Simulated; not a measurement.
All numbers below come from an electronic-structure code, DFT PBE, scalar-relativistic, plane waves, PAW. Settings: cutoff 420 eV, Γ-centred meshes spaced at most about 0.3 Å⁻¹, and about 0.25 Å⁻¹ or finer for metals (2π included), Gaussian smearing. No spin polarisation.

These are static total energies at zero pressure.

Compare these two cells of RbLa2Cl2, each relaxed at this level.

A.

```xyz
5
Lattice="-2.0608 2.0608 10.7690 2.0608 -2.0608 10.7690 2.0608 2.0608 -10.7690" Properties=species:S:1:pos:R:3 pbc="T T T"
Rb    0.0000    0.0000    0.0000
La    0.0000    0.0000    6.6283
La    0.0000    0.0000   14.9097
Cl    0.0000    0.0000    3.5525
Cl    0.0000    0.0000   17.9855
```

B.

```xyz
5
Lattice="7.1210 0.0000 0.0000 -3.5605 6.1670 0.0000 0.0000 0.0000 5.5750" Properties=species:S:1:pos:R:3 pbc="T T T"
Rb    0.0000    0.0000    2.7875
La    0.0000    4.1113    2.7875
La    3.5605    2.0557    2.7875
Cl    0.0000    4.1113    0.0000
Cl    3.5605    2.0557    0.0000
```

Problem. Which form is favoured at zero pressure, and by what margin per atom?

Solution. A is lower, by 0.33 eV/atom. A has space group I4/mmm (No. 139), 36.6 Å³/atom and no gap on its mesh; B has space group P6/mmm (No. 191), 49.0 Å³/atom and no gap. Counting Cl atoms around La and Rb (those within 1.25 times the shortest such distance or 1.15 times the sum of covalent radii; the shortest distance is added where it is long for a bond), A has Rb 2, La 5 and B has Rb 12 from 5.0 Å, La 2. The denser one is the lower, and pressure would at first widen the difference. In A, around Rb lie 2 Cl at 3.55 Å and 4 Rb at 4.12 Å; La has 5 Cl at 2.97–3.08 Å; Cl has 5 La at 2.97–3.08 Å and 1 Rb at 3.55 Å. In B, Rb has 6 La at 4.11 Å; La has 2 Cl at 2.79 Å, 3 Rb at 4.11 Å and 3 La at 4.11 Å; Cl has 2 La at 2.79 Å. Both come from invented guesses.

In I4/mmm, P6/mmm an odd number of electrons in the primitive cell allows no gap without spin; a larger cell or a magnetic state could open one. A magnetic state wasn't ruled out in cells without spin, among them I4/mmm, P6/mmm. Cells relaxed within their symmetry can be saddle points.
